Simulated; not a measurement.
**Ge started on an In site in bixbyite In2O3, 80 atoms, charge +1 (first site at 0.250, 0.250, 0.250 in fractions of the cell)**

All numbers come from an electronic-structure code (PAW, plane waves, no spin–orbit coupling) at the single k point (¼, ¼, ¼) without its symmetry partners. The atoms were relaxed with PBEsol in a fixed cell; other functionals are single points on those atoms unless said otherwise. The valence top and gap of the host come from its small cell on a dense mesh, with the band extrema sought between the mesh points, lined up by the mean potential, PBEsol gap 1.04 eV, HSE06 gap 2.59 eV. The charge correction uses an assumed dielectric constant of 9.

Cell: a = 10.161 Å, b = 10.161 Å, c = 10.161 Å, α = 90.00°, β = 90.00°, γ = 90.00°.

Nearest atoms after relaxation, from the placed atom (for vacancies from the middle of the vacant sites): O at 1.96 Å, O at 1.96 Å, O at 1.96 Å, O at 1.96 Å, O at 1.96 Å, O at 1.96 Å, In at 3.31 Å, In at 3.31 Å.

Chemical potentials μ are those of reference phases of the elements at zero temperature by the same functional (the usual solids, diamond for C, grey Sn, and the molecules H2, N2, O2, F2, Cl2, Br2 and S8).

```tsv
functional	E(defect) − E(host) − Σ nμ + q·E_VBM (eV)	monopole (eV)	alignment (eV)	formation energy at E_F = VBM (eV)	moment (μB)	wall time, shared host
PBEsol	-1.59	0.22	-0.05	-1.42	0 (no spin)	5.5 s on NVIDIA GB200 (relaxation)
HSE06	-2.26	0.22	-0.04	-2.08	0 (no spin)	26 s on NVIDIA GB200
```

**Question.** How does the monopole term follow by hand for this cubic cell?

**Answer.** q²·α·e²/(4πε₀)/(2εL) with the Madelung constant α = 2.837 and e²/4πε₀ = 14.40 eV·Å: 1 × 2.837 × 14.40 / (2 × 9 × 10.161) = 0.22 eV.

HSE06 one-electron levels near the gap (the ten most localised at most), from the host's valence top, not corrected for the charge's images:

| level (eV) | spin | filling | atoms sharing it | element of the atom with most weight |
| --- | --- | --- | --- | --- |
| -0.28 | both | 2.00 | 46.6 | spread |
| -0.23 | both | 2.00 | 45.3 | spread |
| -0.23 | both | 2.00 | 45.4 | spread |
| -0.21 | both | 2.00 | 44.5 | spread |
| -0.17 | both | 2.00 | 37.2 | spread |
| -0.13 | both | 2.00 | 24.1 | spread |
| -0.13 | both | 2.00 | 24.1 | spread |
| -0.06 | both | 2.00 | 47.0 | spread |
| -0.05 | both | 2.00 | 39.7 | spread |
| -0.05 | both | 2.00 | 39.8 | spread |

All elements are taken at their own reference at once; growth conditions shift these energies, within the limits that competing phases set.

One k point and a cell of this size can leave errors of several tenths of an eV in such numbers.
